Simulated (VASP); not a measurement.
# PbF₂: forms and broadenings of the independent-particle spectrum

PbF₂, Fm-3m (no. 225), 3 atoms in the cell. PBE, independent-particle dielectric function; PAW potentials Pb_d, F (PBE set).

## Input

INCAR.step1:
```
SYSTEM = PbF2
  PREC = Accurate
  ENCUT = 460
  ISMEAR = 0
  SIGMA = 0.02
  EDIFF = 1E-8
  LASPH = .TRUE.
  KPAR = 4
  LWAVE = .FALSE.
  LCHARG = .FALSE.
  LEPSILON = .TRUE.
```

INCAR.step2, as INCAR.step1 but for:
```
- LWAVE = .FALSE.
- LEPSILON = .TRUE.
+ LWAVE = .TRUE.
+ NBANDS = 54
```

INCAR.step3, as INCAR.step2 but for:
```
- EDIFF = 1E-8
- LWAVE = .TRUE.
+ EDIFF = 1E-7
+ LWAVE = .FALSE.
+ LOPTICS = .TRUE.
+ NEDOS = 2000
+ CSHIFT = 0.1
+ ALGO = None
+ NELM = 1
+ ISTART = 1
```

INCAR.step4, as INCAR.step3 but for:
```
+ LNABLA = .TRUE.
```

INCAR.step5, as INCAR.step4 but for:
```
- LNABLA = .TRUE.
+ LPEAD = .TRUE.
+ IPEAD = 3
```

INCAR.step6, as INCAR.step5 but for:
```
- IPEAD = 3
+ IPEAD = 2
```

INCAR.step7 changes the same tag again: IPEAD = 4.

INCAR.step8, as INCAR.step7 but for:
```
- CSHIFT = 0.1
- LPEAD = .TRUE.
- IPEAD = 4
+ CSHIFT = 0.5
```

INCAR.step9, as INCAR.step8 but for:
```
- CSHIFT = 0.5
+ CSHIFT = 0.03
```

INCAR.step10 changes the same tag again: CSHIFT = 0.05.

INCAR.step11, as INCAR.step10 but for:
```
- ISMEAR = 0
- CSHIFT = 0.05
+ ISMEAR = -5
+ CSHIFT = 0.1
```

INCAR.step12, as INCAR.step11 but for:
```
- ISMEAR = -5
- SIGMA = 0.02
+ ISMEAR = 0
+ SIGMA = 0.2
```

INCAR.step13, as INCAR.step12 but for:
```
- SIGMA = 0.2
+ SIGMA = 0.02
+ OMEGAMAX = 12
```

INCAR.step14, as INCAR.step13 but for:
```
- OMEGAMAX = 12
+ OMEGAMAX = 60
```

KPOINTS:
```
k-points
0
Gamma
  10 10 10
```

POSCAR:
```
PbF2
1.0
    0.0000000000      2.9636600000      2.9636600000
    2.9636600000      0.0000000000      2.9636600000
    2.9636600000      2.9636600000      0.0000000000
Pb F
1 2
Direct
    0.0000000000      0.0000000000      0.0000000000
    0.7500000000      0.7500000000      0.7500000000
    0.2500000000      0.2500000000      0.2500000000
```

Commands (each step's output is kept before the next begins):
```
cat potpaw_PBE.64/Pb_d/POTCAR potpaw_PBE.64/F/POTCAR > POTCAR
cp INCAR.step1 INCAR
mpirun -np 4 vasp_std > vasp.out
rm WAVECAR CHG
cp INCAR.step2 INCAR
mpirun -np 4 vasp_std > vasp.out
cp INCAR.step3 INCAR
mpirun -np 4 vasp_std > vasp.out
cp INCAR.step4 INCAR
mpirun -np 4 vasp_std > vasp.out
cp INCAR.step5 INCAR
mpirun -np 4 vasp_std > vasp.out
cp INCAR.step6 INCAR
mpirun -np 4 vasp_std > vasp.out
cp INCAR.step7 INCAR
mpirun -np 4 vasp_std > vasp.out
cp INCAR.step8 INCAR
mpirun -np 4 vasp_std > vasp.out
cp INCAR.step9 INCAR
mpirun -np 4 vasp_std > vasp.out
cp INCAR.step10 INCAR
mpirun -np 4 vasp_std > vasp.out
cp INCAR.step11 INCAR
mpirun -np 4 vasp_std > vasp.out
cp INCAR.step12 INCAR
mpirun -np 4 vasp_std > vasp.out
cp INCAR.step13 INCAR
mpirun -np 4 vasp_std > vasp.out
cp INCAR.step14 INCAR
mpirun -np 4 vasp_std > vasp.out
```

## Result

- Direct gap on the mesh (eV): 4.57
- Gap on the mesh (eV): 4.43
- Bands: 54

One ground state, settings moved in the last step alone:

| Settings | ε at zero frequency | Mean energy of the absorption, weighted by Im ε (eV) | Time (s) |
|---|---|---|---|
| longitudinal form, CSHIFT 0.1 | 3.62 | 10.04 | 6 |
| transversal form (LNABLA) | 3.50 | 9.94 | 6 |
| finite differences (LPEAD), order 3 | 3.62 | 10.04 | 20 |
| finite differences (LPEAD), order 2 | 3.62 | 10.05 | 15 |
| finite differences (LPEAD), order 4 | 3.62 | 10.04 | 22 |
| CSHIFT 0.5 | 3.60 | 10.04 | 5 |
| tetrahedron method | 3.61 | 10.06 | 6 |
| SIGMA 0.2 | 3.62 | 10.04 | 7 |
| OMEGAMAX 12, which cuts the spectrum short | 3.00 | – | 6 |
| OMEGAMAX 60 | 3.61 | 10.04 | 6 |

The mean energy covers the spectrum up to 20 eV.

On the same mesh, density-functional perturbation theory with local fields gives ε = 3.32.

Limits: Spin-orbit coupling is left out, which can matter with atoms this heavy.

VASP 6.6.1 took 446 s on 4 cores (Intel Xeon Platinum 8488C (Sapphire Rapids)), a shared host.
